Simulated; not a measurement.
All numbers below come from DFT PBE, scalar-relativistic, plane waves, PAW. All cells share a 420 eV cutoff and Γ-centred k meshes spaced at most about 0.3 Å⁻¹ (about 0.25 or finer for metals, 2π included). No spin polarisation.

All energies are static (0 K, no zero-point motion).

Two forms of Cd₃SnO were relaxed alike.

A.

```yaml
crystal:
  lattice:
    - [3.28477, 0.00000, 0.00000]
    - [0.00000, 3.28477, 0.00000]
    - [0.00000, 0.00000, 10.07653]
  atoms:
    - { symbol: Cd, position: [0.00000, 0.00000, 0.20850] }
    - { symbol: Cd, position: [0.00000, 0.00000, 0.79150] }
    - { symbol: Cd, position: [0.50000, 0.50000, 0.00000] }
    - { symbol: Sn, position: [0.00000, 0.00000, 0.50000] }
    - { symbol: O, position: [0.50000, 0.50000, 0.50000] }
```

B.

```yaml
crystal:
  lattice:
    - [3.15375, 0.00000, 0.00000]
    - [0.00000, 3.15375, 0.00000]
    - [0.00000, 0.00000, 10.50600]
  atoms:
    - { symbol: Cd, position: [0.00000, 0.00000, 0.19507] }
    - { symbol: Cd, position: [0.50000, 0.50000, 0.97712] }
    - { symbol: Cd, position: [0.50000, 0.50000, 0.41896] }
    - { symbol: Sn, position: [0.00000, 0.00000, 0.71291] }
    - { symbol: O, position: [0.00000, 0.00000, 0.50760] }
```

Question: Which placement of the atoms is lower in energy, and by how much?

Answer: B is lower, by 37 meV/atom. The two share one framework of sites and differ in which element sits where. A has space group P4/mmm (No. 123), 21.7 Å³/atom and no gap on its mesh; B has space group P4mm (No. 99), 20.9 Å³/atom and no gap. Counting Cd or Sn atoms around O (for each partner element, those within 1.25 times its shortest distance or 1.15 times the sum of covalent radii, where it is the nearest in units of that sum or under 1.3), A has O 4 and B has O 5. The denser one is the lower, and pressure would at first widen the difference. Both come from invented guesses.

Cells relaxed within their symmetry can be saddle points.
